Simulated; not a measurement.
## Cr$_{2}$FeO$_{4}$: input and output

The input, for the program (plane waves, PAW):

```yaml
crystal:
  lattice:
    - [0.0, 4.21338709, 4.21338709]
    - [4.21338709, 0.0, 4.21338709]
    - [4.21338709, 4.21338709, 0.0]
  atoms:
    - { symbol: Fe, position: [0.0, 0.0, 0.0] }
    - { symbol: Fe, position: [0.25, 0.25, 0.25] }
    - { symbol: Cr, position: [0.625, 0.625, 0.625] }
    - { symbol: Cr, position: [0.125, 0.625, 0.625] }
    - { symbol: Cr, position: [0.625, 0.625, 0.125] }
    - { symbol: Cr, position: [0.625, 0.125, 0.625] }
    - { symbol: O, position: [0.389, 0.389, 0.389] }
    - { symbol: O, position: [0.417, 0.861, 0.861] }
    - { symbol: O, position: [0.389, 0.389, 0.833] }
    - { symbol: O, position: [0.861, 0.417, 0.861] }
    - { symbol: O, position: [0.833, 0.389, 0.389] }
    - { symbol: O, position: [0.861, 0.861, 0.861] }
    - { symbol: O, position: [0.389, 0.833, 0.389] }
    - { symbol: O, position: [0.861, 0.861, 0.417] }
  symmetry: { tolerance: 0.0003 }
kpoints:
  mp_grid: { grid: [5, 5, 5], shift: [0, 0, 0] }
  band_path:
    path:
      - [0.375, 0.375, 0.75]
      - [0.0, 0.0, 0.0]
      - [0.5, 0.5, 0.5]
      - [0.5, 0.25, 0.75]
      - [0.5, 0.0, 0.5]
    npoints: 13
magnetization:
  spin_polarized: false
scf:
  occupations: { method: methfessel_paxton, width: 0.0269 }
  lower_state_search: "off"
  max_iter: 200
hamiltonian:
  pseudopotentials: { kind: paw }
  xc: pbesol
basis:
  ecutwfc: 420
  fft_grid_basis: typed
output:
  forces: true
  stress: true
  eigenvalues: true
  bader: true
  populations: true
  elf: true
  write_potential: true
  volumetric_format: npy
  dos:
    e_range: [-12, 8]
    de: 0.05
    projected: { site_lists: { Cr: [Cr], Fe: [Fe], O: [O] } }
checkpoint:
  read: saved_state
```

The saved state is an earlier solution for the same cell, perhaps on another mesh. 

Excerpt of what it printed:

```
SCF iter   1: F=—  Δρ=1.38e-2  dr2=4.04e-1
SCF iter   2: F=—  S|Δr|=    0.00e0  Δρ=2.63e-3  dr2=7.42e-3
SCF iter   3: F=—  S|Δr|=    0.00e0  Δρ=3.69e-3  dr2=2.91e-2
SCF iter   4: F=—  S|Δr|=    0.00e0  Δρ=1.55e-3  dr2=4.78e-3
SCF iter   5: F=—  S|Δr|=    0.00e0  Δρ=1.49e-3  dr2=4.41e-3
SCF iter   6: F=—  S|Δr|=    0.00e0  Δρ=5.79e-4  dr2=6.70e-4
SCF iter   7: F=—  S|Δr|=    0.00e0  Δρ=9.91e-5  dr2=1.71e-5
SCF iter   8: F=—  S|Δr|=    0.00e0  Δρ=2.54e-5  dr2=1.19e-6
SCF iter   9: F=-26777.1631 eV  S|Δr|=    0.00e0  Δρ=5.92e-6  dr2=7.73e-8
Free energy (F): -26777.1631 eV
Harris-Foulkes:  -26777.1631 eV  (|F-HF|=7.08e-8)
Internal energy: -26777.1598 eV  (E = F + TS)
E sigma→0 (E₀):  -26777.1623 eV
Entropy (-TS):   -0.0033 eV (-0.234 meV/atom)
Fermi energy:    11.7812 eV
--- Forces (eV/Å), atoms counted from 1 ---
  atom   1  Fe     0.0000     0.0000     0.0000
  atom   2  Fe     0.0000     0.0000     0.0000
  atom   3  Cr     0.0000     0.0000     0.0000
  atom   4  Cr     0.0000     0.0000     0.0000
  atom   5  Cr     0.0000     0.0000     0.0000
  atom   6  Cr     0.0000     0.0000     0.0000
  atom   7  O     -0.7841    -0.7841    -0.7841
  atom   8  O      0.7841    -0.7841    -0.7841
  atom   9  O      0.7841     0.7841    -0.7841
  atom  10  O     -0.7841     0.7841    -0.7841
  atom  11  O     -0.7841     0.7841     0.7841
  atom  12  O      0.7841     0.7841     0.7841
  atom  13  O      0.7841    -0.7841     0.7841
  atom  14  O     -0.7841    -0.7841     0.7841
--- Stress (GPa, compression-positive) ---
      -23.9893       0.0000       0.0000
        0.0000     -23.9893       0.0000
        0.0000       0.0000     -23.9893
  P = ⅓ Tr σ = -23.9893 GPa (-239.893 kbar)
--- Löwdin populations: 14 sites ---
  site symbol       q [e]
     0     Fe     15.1408
     1     Fe     15.1408
     2     Cr     12.9773
     3     Cr     12.9773
     4     Cr     12.9773
     5     Cr     12.9773
     6      O      6.6510
     7      O      6.6510
     8      O      6.6510
     9      O      6.6510
    10      O      6.6510
    11      O      6.6510
    12      O      6.6510
    13      O      6.6510
  spilling = 0.0044 (of n_electrons = 136.0000)
--- Bader charges: 14 sites ---
  site symbol  charge [e]  shift [e]
     0     Fe      1.1214     0.0002
     1     Fe      1.1214     0.0002
     2     Cr      1.6792     0.0013
     3     Cr      1.6792     0.0013
     4     Cr      1.6792     0.0013
     5     Cr      1.6792     0.0013
     6      O     -1.1200     0.0006
     7      O     -1.1200     0.0006
     8      O     -1.1200     0.0006
     9      O     -1.1200     0.0006
    10      O     -1.1199     0.0006
    11      O     -1.1200     0.0006
    12      O     -1.1199     0.0006
    13      O     -1.1200     0.0006
```

Origin: a known structure type with other elements, at an estimated volume, so it need not be a known compound. Caveats: no spin polarisation, so a magnetic state may lie lower; atoms or cell far from equilibrium.

Run time: the run behind this (14 atoms in its input) needed 76 s on one thread (processor not recorded). The program was a development build.
